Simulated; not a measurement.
BaTiO3 with Hf replacing Ti: Gradients around a point defect

Defect: Hf replacing Ti, neutral cell, 20 atoms; a supercell of BaTiO3 (cubic perovskite type, Pm-3m) built from a measured structure from the Crystallography Open Database (COD), with the ions relaxed around the defect (PBE).

Space group Im-3m (No. 229); a = 8.0120 Å.

```csv
site,Wyckoff,site symmetry,x,y,z
Ba,8c,.-3m,0.2500,0.2500,0.2500
Hf,2a,m-3m,0.0000,0.0000,0.0000
Ti,6b,4/mm.m,0.0000,0.0000,0.5000
O9,12e,4m.m,0.2573,0.0000,0.0000
O10,12d,-4m.2,0.2500,0.0000,0.5000
```

One atom of each set is listed; the run and its k-mesh use a cell of 20 atoms with edges of 6.94, 6.94, 6.94 Å.

Computed with an electronic-structure code: DFT, r2SCAN, plane waves and PAW, scalar-relativistic, 500 eV cutoff, Γ-centred 3×3×3 k-points, Fermi–Dirac smearing 0.01 eV.

Conventions: |V_zz| ≥ |V_yy| ≥ |V_xx|, η = (V_xx − V_yy)/V_zz, C_Q = eQV_zz/h.

Moments used: Q(177Hf) = 3365 mb; Q(17O) = -25.58 mb; Q(137Ba) = 236.0 mb; Q(47Ti) = 302.0 mb.

The last gradient column comes from a run on the pure host: its own cell of 5 atoms at the same lattice, r2SCAN, 8×8×8 k-points, ions relaxed with PBE. Small differences can come from the two k-meshes.

(1) What gradients do the nuclei at and around the defect feel?

Answers

(1) The run is not spin-polarised.

| site | atoms alike | distance (Å) | to the next image (Å) | V_zz (10²¹ V/m²) | η | C_Q (MHz) | V_zz (η) in the pure host |
| --- | --- | --- | --- | --- | --- | --- | --- |
| Hf | 1 | 0.00 | 6.94 | 0.00 | – | 0 | Ti 0.00 |
| O9 | 6 | 2.06 | 5.95 | 0.90 | 0.00 | -0.557 | 3.00 (0.00) |
| Ba | 4 | 3.47 | 3.47 | 3.18 | 0.00 | 18.2 | 0.00 |
| Ti | 3 | 4.01 | 4.01 | -3.07 | 0.00 | -22.4 | 0.00 |
| O10 | 6 | 4.48 | 4.48 | 2.93 | 0.00 | -1.81 | 3.00 (0.00) |

Against the pure host, among the host's own atoms, the gradient tensor moves most on Ba at 3.47 Å, by 3.18 along its most changed direction (V_zz from 0.00 to 3.18); on O10, the farthest listed (4.48 Å), it moves by 0.07.

The impurity has 6 O at 2.06 Å.

The defect repeats with the cell of 20 atoms, so it feels its images. Ba, Ti and O10 lie about as near to a second image as to the first, so V_zz and η there (zeros too) aren't those beside a lone defect. The relaxation keeps the site symmetry m-3m of the start, so the impurity can't leave its site; a start off the site could end lower. This high-symmetry form of BaTiO3 is unstable when cold, to polar off-centring of Ti. The symmetry of the cell holds that distortion back, wholly or in part, and it would change the field gradients, the more the larger the distortion. Without spin–orbit coupling the gradients at and beside Hf can be off by some per cent, at some sites by more.

The run took 23 s of wall time (23 s of CPU time) and 1.4 GiB at its peak, on 1 thread of Intel Xeon Platinum 8488C (Sapphire Rapids) (x86_64; 4 cores open to the job, memory cap 3.0 GiB, no GPU), a shared host with a load of 0.2 a core.
